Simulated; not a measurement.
## Strain and the gap of K2S (antifluorite)

Antifluorite K2S, relaxed with r2SCAN. Space group Fm-3m (No. 225), cubic; conventional cell a = 7.406 Å, 33.84 Å³ an atom. S is surrounded by 8 K at 3.21 Å; K is surrounded by 4 S at 3.21 Å.

The axes x, y and z are those of this cell:
```yaml
crystal:
  lattice:
    - [0.00000, 3.70276, 3.70276]
    - [3.70276, 0.00000, 3.70276]
    - [3.70276, 3.70276, 0.00000]
  atoms:
    - { symbol: S, position: [0.00000, 0.00000, 0.00000] }
    - { symbol: K, position: [0.25000, 0.25000, 0.25000] }
    - { symbol: K, position: [0.75000, 0.75000, 0.75000] }
```

Unstrained: The PBE gap is indirect, 2.381 eV (X to Γ), below the direct gap of 2.577 eV at Γ. With r2SCAN the valence top lies at X and the conduction bottom at Γ, 2.754 eV higher; the smallest vertical gap, at Γ, is 2.951 eV. With HSE06 the valence top lies at X and the conduction bottom at Γ, 3.309 eV higher; the smallest vertical gap, at Γ, is 3.496 eV. Meshes: PBE 6×6×6, r2SCAN 6×6×6, HSE06 4×4×4. Strains are changes of length per length, and xy shears are angles. After each strain the atoms were relaxed again with r2SCAN in this cell and within any symmetry left, so distortions that break it or need a larger cell weren't tested; points keep the names that they have in the unstrained zone. Spin-unpolarised throughout; all numbers are computed.

Changes of the least gap in eV (an overlap counts as a negative gap):
```
                                                      strain  volume change (%)  space group     PBE  r2SCAN   HSE06  energy rise, r2SCAN (meV/atom)
                            isotropic +3.0 % on every length               +9.3        Fm-3m  -0.221  -0.218  -0.248                            15.5
                 xy shear, engineering strain (angle) -1.0 %                0.0         Immm  -0.009  -0.009  -0.008                             0.1
epitaxial +2.5 % in the xy plane, free normal strain -1.70 %               +3.3       I4/mmm  -0.112  -0.108  -0.122                             5.0
                                 uniaxial -4.0 % along [111]               -4.0         R-3m  +0.075  +0.074  +0.087                             5.7
                                     uniaxial +0.5 % along x               +0.5       I4/mmm  -0.017  -0.017  -0.018                             0.1
```

Isotropic +3.0 % on every length. HSE06: the gap goes from 3.309 to 3.061 eV (-0.248 eV). Stress change with r2SCAN, compression positive: xx -1.47, yy -1.47, zz -1.47 GPa. For HSE06, dE_g/d ln V = -2.8 eV over this step.

Xy shear, engineering strain (angle) -1.0 %. HSE06: the gap goes from 3.309 to 3.301 eV (-0.008 eV). Stress change with r2SCAN, compression positive: xx 0.00, yy 0.00, zz 0.00, xy +0.09 GPa.

Epitaxial +2.5 % in the xy plane, free normal strain -1.70 %. HSE06: the gap goes from 3.309 to 3.187 eV (-0.122 eV). Stress change with r2SCAN, compression positive: xx -0.93, yy -0.93, zz -0.01 GPa.

Uniaxial -4.0 % along [111], other directions held. HSE06: the gap goes from 3.309 to 3.396 eV (+0.087 eV). Stress change with r2SCAN, compression positive: xx +0.89, yy +0.89, zz +0.89, xy +0.24, xz +0.24, yz +0.24 GPa.

Uniaxial +0.5 % along x, other directions held. HSE06: the gap goes from 3.309 to 3.291 eV (-0.018 eV). Stress change with r2SCAN, compression positive: xx -0.18, yy -0.06, zz -0.06 GPa.

The meshes of the hybrids are coarse, so their gaps aren't converged to the digits shown.

Wall times with 3 atoms in the input: PBE single point (6 runs), 0.65 to 1.3 s each; r2SCAN single point (6 runs), 1.6 to 3 s each; HSE06 single point (6 runs), 19 to 25 s each. They ran on 4 threads of Arm Neoverse V2. Launch command: `dft run input.yaml --threads 4 --pin off --max-ram 4608MiB --backend cpu --events-out ev --progress --plain --runs-dir out`. Each time covers all that its run computed. The hosts were shared, so the times are rough. The program was a development build.
